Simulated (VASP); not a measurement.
# HfSiO4 (P6/mmm) in VASP: notebook

One crystal, HfSiO4, is run at these levels: PBE; tasks: relaxation of cell and atoms.

Program: VASP 6.6.1. These are calculated values, not measurements. Logs are shortened: lines on timing, memory, paths and dates and some standing lists are left out, and cuts for length are marked.

## (1) Starting point

It takes space group P6/mmm (No. 191, hexagonal). The conventional cell has a = 3.260 Å, b = 3.260 Å, c = 6.594 Å, α = 90.00°, β = 90.00°, γ = 120.00°. Hf (site symmetry 6/mmm) has 12 O at 2.58 Å as nearest neighbours. Si (site symmetry 6/mmm) is surrounded by 12 O at 2.43 Å. O (site symmetry 3m) has 3 O at 1.88 Å as nearest neighbours.

The cell was built by a generator and needn't be a form met in nature.

## (2) Relaxation of cell and atoms, PBE

File INCAR:

```
PREC     = Normal         # precision mode
ENCUT    = 520            # plane-wave cutoff, eV
EDIFF    = 1E-4           # SCF threshold, eV
ISMEAR   = 0              # smearing method
SIGMA    = 0.15           # smearing width, eV
LREAL    = False          # projectors in reciprocal space
LASPH    = True           # aspherical terms in the spheres
NELM     = 60             # most SCF steps
ALGO     = Fast           # electronic algorithm
ISIF     = 3              # what is computed and relaxed
LWAVE    = False          # write WAVECAR
LCHARG   = False          # write CHGCAR
GGA      = PE             # functional
IBRION   = 2              # ionic algorithm
NSW      = 24             # ionic steps
EDIFFG   = -0.08          # ionic threshold
KPAR     = 2
```

File KPOINTS:

```
Automatic mesh
0
Gamma
  5 5 2
```

File POSCAR:

```
HfSiO4
1.0
    3.2598738500      0.0000000000      0.0000000000
   -1.6299369300      2.8231335700      0.0000000000
    0.0000000000      0.0000000000      6.5942824500
Hf Si O
1 1 4
Direct
    0.0000000000      0.0000000000      0.5000000000
    0.0000000000      0.0000000000      0.0000000000
    0.3333333300      0.6666666700      0.7665540000
    0.3333333300      0.6666666700      0.2334460000
    0.6666666700      0.3333333300      0.7665540000
    0.6666666700      0.3333333300      0.2334460000
```

Potentials or basis: VASP PAW PBE potentials, release 64 (Hf_pv, Si, O).

Launch:

```console
$ cat potpaw_PBE.64/Hf_pv/POTCAR potpaw_PBE.64/Si/POTCAR potpaw_PBE.64/O/POTCAR > POTCAR
$ mpirun -np 2 vasp_std > vasp.out
```

OUTCAR:

```text
PREC = Normal
   ENCUT = 520
   EDIFF = 1E-4
   ISMEAR = 0
   LREAL = False
   LASPH = True
   NELM = 60
   ISIF = 3
   GGA = PE
   IBRION = 2
   NSW = 24
   EDIFFG = -0.08

 ion  position               nearest neighbor table
   1  0.000  0.000  0.500-   3 2.58   4 2.58   5 2.58   6 2.58   5 2.58   6 2.58   3 2.58   4 2.58
                             5 2.58   6 2.58   3 2.58   4 2.58   2 3.30   2 3.30
   2  0.000  0.000  0.000-   3 2.43   4 2.43   5 2.43   6 2.43   5 2.43   6 2.43   3 2.43   4 2.43
                             5 2.43   6 2.43   3 2.43   4 2.43   1 3.30   1 3.30
   3  0.333  0.667  0.767-   5 1.88   5 1.88   5 1.88   2 2.43   2 2.43   2 2.43   1 2.58   1 2.58
                             1 2.58
   4  0.333  0.667  0.233-   6 1.88   6 1.88   6 1.88   2 2.43   2 2.43   2 2.43   1 2.58   1 2.58
                             1 2.58
   5  0.667  0.333  0.767-   3 1.88   3 1.88   3 1.88   2 2.43   2 2.43   2 2.43   1 2.58   1 2.58
                             1 2.58
   6  0.667  0.333  0.233-   4 1.88   4 1.88   4 1.88   2 2.43   2 2.43   2 2.43   1 2.58   1 2.58
                             1 2.58

  LATTYP: Found a hexagonal cell.
 ALAT       =     3.2598738500
 C/A-ratio  =     2.0228643050

  Lattice vectors:

 A1 = (   3.2598738500,   0.0000000000,   0.0000000000)
 A2 = (  -1.6299369300,   2.8231335700,   0.0000000000)
 A3 = (   0.0000000000,   0.0000000000,   6.5942824500)

Analysis of symmetry for initial positions (statically):
=====================================================================
 Subroutine PRICEL returns:
 Original cell was already a primitive cell.

 Routine SETGRP: Setting up the symmetry group for a
 hexagonal supercell.

 Subroutine GETGRP returns: Found 24 space group operations
 (whereof 24 operations were pure point group operations)
 out of a pool of 24 trial point group operations.

The static configuration has the point symmetry D_6h.

Analysis of symmetry for dynamics (positions and initial velocities):
=====================================================================
 Subroutine PRICEL returns:
 Original cell was already a primitive cell.

 Routine SETGRP: Setting up the symmetry group for a
 hexagonal supercell.

 Subroutine GETGRP returns: Found 24 space group operations
 (whereof 24 operations were pure point group operations)
 out of a pool of 24 trial point group operations.

The dynamic configuration has the point symmetry D_6h.

 Subroutine INISYM returns: Found 24 space group operations
 (whereof 24 operations are pure point group operations),
 and found     1 'primitive' translations

----------------------------------------------------------------------------------------

                                     Primitive cell

  volume of cell :      60.6876

  direct lattice vectors                    reciprocal lattice vectors
     3.259873850  0.000000000  0.000000000     0.306760337  0.177108163  0.000000000
    -1.629936930  2.823133570  0.000000000     0.000000000  0.354216326  0.000000000
     0.000000000  0.000000000  6.594282450     0.000000000  0.000000000  0.151646522

  length of vectors
     3.259873850  3.259873855  6.594282450     0.354216326  0.354216326  0.151646522

  position of ions in fractional coordinates (direct lattice)
     0.000000000  0.000000000  0.500000000
     0.000000000  0.000000000  0.000000000
     0.333333330  0.666666670  0.766554000
     0.333333330  0.666666670  0.233446000
     0.666666670  0.333333330  0.766554000
     0.666666670  0.333333330  0.233446000

  ion indices of the primitive-cell ions
   primitive index   ion index
                 1           1
                 2           2
                 3           3
                 4           4
                 5           5
                 6           6

----------------------------------------------------------------------------------------

 KPOINTS: Automatic mesh

Automatic generation of k-mesh.
 Grid dimensions read from file:
 generate k-points for:    5    5    2

 Generating k-lattice:

  Cartesian coordinates                     Fractional coordinates (reciprocal lattice)
     0.061352067  0.035421633  0.000000000     0.200000000  0.000000000  0.000000000
     0.000000000  0.070843265  0.000000000     0.000000000  0.200000000  0.000000000
     0.000000000  0.000000000  0.075823261     0.000000000  0.000000000  0.500000000

  Length of vectors
     0.070843265  0.070843265  0.075823261

  Shift w.r.t. Gamma in fractional coordinates (k-lattice)
     0.000000000  0.000000000  0.000000000

 Subroutine IBZKPT returns following result:
 ===========================================

 Found     10 irreducible k-points:

 Following reciprocal coordinates:
            Coordinates               Weight
  0.000000  0.000000  0.000000      1.000000
  0.200000  0.000000  0.000000      6.000000
  0.400000  0.000000  0.000000      6.000000
  0.200000  0.200000  0.000000      6.000000
  0.400000  0.200000  0.000000      6.000000
  0.000000  0.000000  0.500000      1.000000
  0.200000  0.000000  0.500000      6.000000
  0.400000  0.000000  0.500000      6.000000
  0.200000  0.200000  0.500000      6.000000
  0.400000  0.200000  0.500000      6.000000
   k-points           NKPTS =     10   k-points in BZ     NKDIM =     10   number of bands    NBANDS=     23
   number of dos      NEDOS =    301   number of ions     NIONS =      6
   total plane-waves  NPLWV =  12960
   dimension x,y,z NGX =    18 NGY =   18 NGZ =   40
   dimension x,y,z NGXF=    36 NGYF=   36 NGZF=   80
   ions per type =               1   1   4
   NGX,Y,Z   is equivalent  to a cutoff of   9.18,  9.18, 10.08 a.u.
   NGXF,Y,Z  is equivalent  to a cutoff of  18.36, 18.36, 20.17 a.u.
 SYSTEM =  unknown system
   PREC   = normal    normal or accurate (medium, high low for compatibility)
   ISTART =      0    job   : 0-new  1-cont  2-samecut
   ICHARG =      2    charge: 1-file 2-atom 10-const
   ISPIN  =      1    spin polarized calculation?
   LNONCOLLINEAR =      F non collinear calculations
   LSORBIT =      F    spin-orbit coupling
   LASPH  =      T    aspherical Exc in radial PAW
   ENCUT  =  520.0 eV  38.22 Ry    6.18 a.u.   6.06  6.06 12.26*2*pi/ulx,y,z
   NELM   =     60;   NELMIN=  2; NELMDL= -5     # of ELM steps
   EDIFF  = 0.1E-03   stopping-criterion for ELM
   LREAL  =      F    real-space projection
   EDIFFG = -.8E-01   stopping-criterion for IOM
   NSW    =     24    number of steps for IOM
   IBRION =      2    ionic relax: 0-MD 1-quasi-New 2-CG
   NFREE  =      1    steps in history (QN), initial steepest desc. (CG)
   ISIF   =      3    stress and relaxation
   ISYM   =      2    0-nonsym 1-usesym 2-fastsym
   POTIM  = 0.5000    time-step for ionic-motion
   TEBEG  =    0.0;   TEEND  =   0.0 temperature during run
   PSTRESS=    0.0 pullay stress
   NELECT =      38.0000    total number of electrons
   NUPDOWN=      -1.0000    fix difference up-down
   EMIN   =  10.00;   EMAX   =-10.00  energy-range for DOS
   EFERMI =   0.00;   METHOD = LEGACY
   ISMEAR =     0;   SIGMA  =   0.15  broadening in eV -4-tet -1-fermi 0-gaus
   EFERMI_NEDOS =   21; number of points for ismear=-14 and -15
   IALGO  =     68    algorithm
   IMIX   =      4    mixing-type and parameters
     AMIX     =   0.40;   BMIX     =  1.00
     AMIX_MAG =   1.60;   BMIX_MAG =  1.00
  volume/ion in A,a.u.               =      10.11        68.26
  Fermi-wavevector in a.u.,A,eV,Ry     =   1.400563  2.646681 26.688887  1.961578
  Thomas-Fermi vector in A             =   2.523511
   LORBIT       =      0    0 simple, 1 ext, 2 COOP (PROOUT), +10 PAW based schemes
   GGA     = PE    functional components
   LHFCALC =     F    Hartree Fock is set to
   AEXX    =    0.0000 exact exchange contribution
   IVDW    =     0    specifies the selected vdW correction
   LEPSILON=     F    determine dielectric tensor
   LRPA    =     F    only Hartree local field effects (RPA)
 conjugate gradient relaxation of ions
 non-spin polarized calculation
 RMM-DIIS sequential band-by-band and
 Gauss-broadening in eV      SIGMA  =   0.15
  energy-cutoff  :      520.00
  volume of cell :       60.69
 maximum number of plane-waves:      1648
   NGX = 13   NGY = 13   NGZ = 25

--------------------------------------- Ionic step        1  -------------------------------------------

 number of electron      38.0000103 magnetization

 Free energy of the ion-electron system (eV)
  ---------------------------------------------------
  ext. energy  EPLUGINS =         0.00000000
  ---------------------------------------------------
  free energy    TOTEN  =       -33.33331986 eV

  energy without entropy =      -33.29905451  energy(sigma->0) =      -33.31618718

------------------------ aborting loop because EDIFF is reached ----------------------------------------

  FORCE on cell =-STRESS in cart. coord.  units (eV):
  Direction    XX          YY          ZZ          XY          YZ          ZX
  --------------------------------------------------------------------------------------
  -------------------------------------------------------------------------------------
  Total       16.2956619     16.2956620    -11.2771263     -0.0000000      0.0000000      0.0000000
  in kB      430.2123000    430.2123008   -297.7208564     -0.0000008      0.0000000      0.0000000
  external PRESSURE =     187.5679148 kB  Pullay stress =       0.0000000 kB
[... 101 lines left out ...]
  FREE ENERGIE OF THE ION-ELECTRON SYSTEM (eV)
  ---------------------------------------------------
  free  energy   TOTEN  =       -36.9896758227 eV

  energy  without entropy=      -36.9508184980  energy(sigma->0) =      -36.97024716

[... ionic steps 4 to 9 ...]

--------------------------------------- Ionic step       10  -------------------------------------------

 number of electron      38.0000108 magnetization

------------------------ aborting loop because EDIFF is reached ----------------------------------------

  FORCE on cell =-STRESS in cart. coord.  units (eV):
  Direction    XX          YY          ZZ          XY          YZ          ZX
  --------------------------------------------------------------------------------------
  -------------------------------------------------------------------------------------
  Total       -0.1326436     -0.1326436     -0.6560471      0.0000000     -0.0000000      0.0000000
  in kB       -3.3579906     -3.3579906    -16.6084219      0.0000000     -0.0000000      0.0000000
  external PRESSURE =      -7.7748010 kB  Pullay stress =       0.0000000 kB
[... 65 lines left out ...]
  energy  without entropy=      -38.4733577523  energy(sigma->0) =      -38.48739972

--------------------------------------- Ionic step       12  -------------------------------------------

 number of electron      38.0000075 magnetization

 Free energy of the ion-electron system (eV)
  ---------------------------------------------------
  ext. energy  EPLUGINS =         0.00000000
  ---------------------------------------------------
  free energy    TOTEN  =       -38.50337127 eV

  energy without entropy =      -38.47623171  energy(sigma->0) =      -38.48980149

 E-fermi :   5.9165     XC(G=0): -11.8192

 val. band max:        5.8062459025   @ k =   0.2000   0.2000   0.0000
 cond. band min:       5.9336565468   @ k =   0.2000   0.2000   0.5000
 fundamental gap:      0.1274106444
 Fermi energy:         5.9165157690

 k-point     1 :       0.0000    0.0000    0.0000
  band No.  band energies     occupation
      1     -25.7048      2.00000
      2     -25.3446      2.00000
      3     -25.3446      2.00000
      4     -14.5155      2.00000
      5     -13.2967      2.00000
      6      -9.7392      2.00000
[... 282 lines left out ...]
  FREE ENERGIE OF THE ION-ELECTRON SYSTEM (eV)
  ---------------------------------------------------
  free  energy   TOTEN  =       -38.5033712742 eV

  energy  without entropy=      -38.4762317074  energy(sigma->0) =      -38.48980149

 reached required accuracy - stopping structural energy minimisation
```

Wall time 42 s (2 MPI ranks of Intel Xeon Platinum 8488C (Sapphire Rapids), shared host); peak memory 0.14 GiB.

What came out:

- Free energy: -38.5034 eV
- Relaxed volume: 10.50 Å³/atom
- Relaxed cell: a = 3.590 Å, b = 3.590 Å, c = 5.648 Å, α = 90.00°, β = 90.00°, γ = 120.00°
- Space group after relaxing (to 0.05 Å): P6/mmm (No. 191)
- Energy gained by relaxing: 861.7 meV/atom
- Ionic steps: 12
- Pressure after relaxing: 0.2 GPa
- Largest force after relaxing: 0.011 eV/Å
- Band gap on the k mesh: none (metal or under the smearing width)

Forces on the atoms (eV/Å):
```
Hf   0.000  0.000  0.000
Si   0.000  0.000  0.000
O    0.000  0.000 -0.011
O    0.000  0.000  0.011
O    0.000  0.000 -0.011
O    0.000  0.000  0.011
```

The path:
```
step  energy change (eV)  largest force (eV/Å)  pressure (GPa)  volume (Å³)
   1              0.0000                1.5315           18.76        60.69
   2             -3.6155                2.1170          -17.66        70.59
   3             -3.6564                2.0153          -19.77        71.22
   4             -4.4796                0.2092           -4.95        61.76
   5             -4.7164                0.6013          -13.21        64.72
   6             -4.8909                0.2551           15.18        57.12
   7             -5.0420                0.3720            2.18        60.02
   8             -5.0870                0.3391            1.65        60.74
   9             -5.1652                0.1639           -0.52        62.86
  10             -5.1675                0.1166           -0.78        63.29
  11             -5.1681                0.0922            1.26        62.78
  12             -5.1701                0.0106            0.24        63.02
```

Final structure:
```
Hf Si O
1.0
     3.58951    0.00000    0.00000
    -1.79475    3.10860    0.00000
     0.00000    0.00000    5.64817
Hf Si O
1 1 4
Cartesian
  0.0000 0.0000 2.8241
  0.0000 0.0000 0.0000
  0.0000 2.0724 4.0750
  0.0000 2.0724 1.5732
  1.7948 1.0362 4.0750
  1.7948 1.0362 1.5732
```

Caveat: the k mesh is coarse (spacing up to 0.48 Å⁻¹), so the values aren't converged; the relaxation stopped at a loose force limit of 0.08 eV/Å, so its end isn't a converged minimum. Spin-orbit coupling is left out, which matters for the levels of Hf.

## (3) Relaxation of cell and atoms, PBE

This run uses another cell than the first one, of 12.49 Å³/atom, 1.235 times its volume.

INCAR is that of step 2.

File KPOINTS:

```
Automatic mesh
0
Gamma
  3 3 4
```

File POSCAR:

```
HfSiO4
1.0
    4.3617197800      0.0000000000      0.0000000000
    0.0000000000      4.3617197800      0.0000000000
    0.0000000000      0.0000000000      3.9401159200
Hf Si O
1 1 4
Direct
    0.5000000000      0.5000000000      0.5000000000
    0.0000000000      0.0000000000      0.0000000000
    0.0000000000      0.7298214800      0.5000000000
    0.0000000000      0.2701785200      0.5000000000
    0.2701785200      0.0000000000      0.5000000000
    0.7298214800      0.0000000000      0.5000000000
```

Potentials or basis: VASP PAW PBE potentials, release 64 (Hf_pv, Si, O).

Launch:

```console
$ cat potpaw_PBE.64/Hf_pv/POTCAR potpaw_PBE.64/Si/POTCAR potpaw_PBE.64/O/POTCAR > POTCAR
$ mpirun -np 2 vasp_std > vasp.out
```

Run time: 74 s. Hardware: 2 MPI ranks of Intel Xeon Platinum 8488C (Sapphire Rapids), shared host; peak memory 0.15 GiB.

The run converged. Its results:

| Property | Result |
| --- | --- |
| Free energy | -38.3658 eV |
| Relaxed volume | 10.35 Å³/atom |
| Relaxed cell | a = 4.894 Å, b = 4.894 Å, c = 2.593 Å, α = 90.00°, β = 90.00°, γ = 90.00° |
| Space group after relaxing (to 0.05 Å) | P4/mmm (No. 123) |
| Energy gained by relaxing | 1178.2 meV/atom |
| Ionic steps | 24 |
| Pressure after relaxing | 0.3 GPa |
| Largest force after relaxing | 0.069 eV/Å |
| Band gap on the k mesh | none (metal or under the smearing width) |

Forces in eV/Å, atoms in the order of the input:
```
Hf   0.000  0.000  0.000
Si   0.000  0.000  0.000
O    0.000  0.069  0.000
O    0.000 -0.069  0.000
O   -0.069  0.000  0.000
O    0.069  0.000  0.000
```

Stress tensor (GPa, compression positive):
```
0.25 0.00 0.00
0.00 0.25 0.00
0.00 0.00 0.50
```

The path:
| step | energy change (eV) | largest force (eV/Å) | pressure (GPa) | volume (Å³) |
| --- | --- | --- | --- | --- |
| 1 | 0.0000 | 6.2290 | 23.01 | 74.96 |
| 2 | -3.6605 | 1.1405 | -17.58 | 95.70 |
| 3 | -3.7703 | 1.4742 | -13.67 | 90.76 |
| 4 | -4.5076 | 2.3481 | 3.07 | 79.03 |
| 5 | -4.6464 | 0.5969 | -2.39 | 81.70 |
| 6 | -4.8734 | 0.0527 | -1.24 | 78.38 |
| 7 | -5.1205 | 0.2928 | 0.60 | 73.64 |
| 8 | -5.4753 | 1.6699 | 8.27 | 64.03 |
| 9 | 4.0248 | 1.7420 | 146.42 | 44.28 |
| 10 | -5.5628 | 2.1898 | 8.93 | 62.94 |
| 11 | -5.4660 | 3.6781 | 30.29 | 53.69 |
| 12 | -5.8379 | 2.8857 | 11.47 | 60.00 |
| 13 | -5.9051 | 3.6554 | 17.86 | 56.85 |
| 14 | -5.9517 | 3.6339 | 18.07 | 56.56 |
| 15 | -6.0308 | 3.3413 | 19.92 | 55.67 |
| 16 | -6.1078 | 3.2103 | 19.34 | 55.88 |
| 17 | -6.3192 | 2.8070 | 16.65 | 56.50 |
| 18 | -6.6571 | 2.0228 | 11.60 | 57.76 |
| 19 | -7.0234 | 0.5417 | 4.82 | 60.33 |
| 20 | -7.0617 | 0.2007 | 2.38 | 61.55 |
| 21 | -7.0615 | 0.1336 | 2.55 | 61.43 |
| 22 | -7.0657 | 0.0559 | 1.86 | 61.63 |
| 23 | -7.0690 | 0.0949 | 0.42 | 62.04 |
| 24 | -7.0694 | 0.0690 | 0.33 | 62.11 |

Final structure:
```
CELL_PARAMETERS angstrom
4.89392 0.00000 0.00000
0.00000 4.89392 0.00000
0.00000 0.00000 2.59310
ATOMIC_POSITIONS crystal
Hf 0.50000 0.50000 0.50000
Si 0.00000 0.00000 0.00000
O 0.00000 0.70362 0.50000
O 0.00000 0.29638 0.50000
O 0.29638 0.00000 0.50000
O 0.70362 0.00000 0.50000
```

Levels at points of the mesh, in eV from the Fermi level:
```tsv
k point	band 15	band 16	band 17	band 18	band 19	band 20	band 21	band 22	band 23
(0.00, 0.00, 0.00)	-1.69	-1.69	-1.21	-0.93	-0.93	0.34	1.56	2.82	4.37
(0.00, 0.00, 0.50)	-3.57	-2.58	-1.53	-1.53	-0.31	-0.31	0.62	3.26	4.00
```

Caveat: the k mesh is coarse (spacing up to 0.48 Å⁻¹), so the values aren't converged; the volume moved by over 15 % at a fixed basis, so the end points are rough; the relaxation stopped at a loose force limit of 0.08 eV/Å, so its end isn't a converged minimum. Spin-orbit coupling is left out, which matters for the levels of Hf.

(Part 1 of 2 ends here.)
